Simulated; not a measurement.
## All-electron card of MgSe

```yaml
crystal:
  lattice:
    - [0.00000, 2.99794, 2.99794]
    - [2.99794, 0.00000, 2.99794]
    - [2.99794, 2.99794, 0.00000]
  atoms:
    - { symbol: Mg, position: [0.00000, 0.00000, 0.00000] }
    - { symbol: Se, position: [0.25000, 0.25000, 0.25000] }
```

Atom numbers follow the list: Mg1, Se2.

The cell was built from the zincblende type and relaxed in the same program, and has space group F-43m; it needn't be a known or the stable phase.

Levels of theory: DFT, PBE, all-electron LAPW, scalar-relativistic; DFT, PBE, PAW with the program's default frozen-core files, scalar-relativistic.

For LAPW: a Γ-centred 10×10×10 k mesh, Fermi–Dirac smearing of 0.03 eV, basis error target 1 meV/atom, no spin polarisation. PAW takes a cutoff of 420 eV at this cell. The runs share mesh, smearing and spin set-up. Values come from LAPW unless marked.

| Quantity | Value |
| --- | --- |
| Volume per atom | 26.94 Å³ |
| Pressure at this cell | -0.01 GPa |

Q: Give the computed value. Löwdin charges (with 0.13 e of the cell spilling out of the atomic basis, so their sizes and signs hang on that basis).

A: Mg1 1.38, Se2 -1.25 e.

Q: Predict this quantity. Bader charges (from the PAW run).

A: Mg1 +1.60, Se2 -1.60 e.

Q: Band gap: what does the calculation give?

A: 2.54 eV, direct at Γ.

Two timed runs behind this (inputs of 2 atoms) took 19 s of wall time each, on one thread of Arm Neoverse V2. Launch command: `dft run input.yaml --threads 1 --pin off --max-ram 2048MiB --backend cpu --events-out ev --progress --plain --runs-dir out`. The hosts were shared with other jobs. The program was a development build.
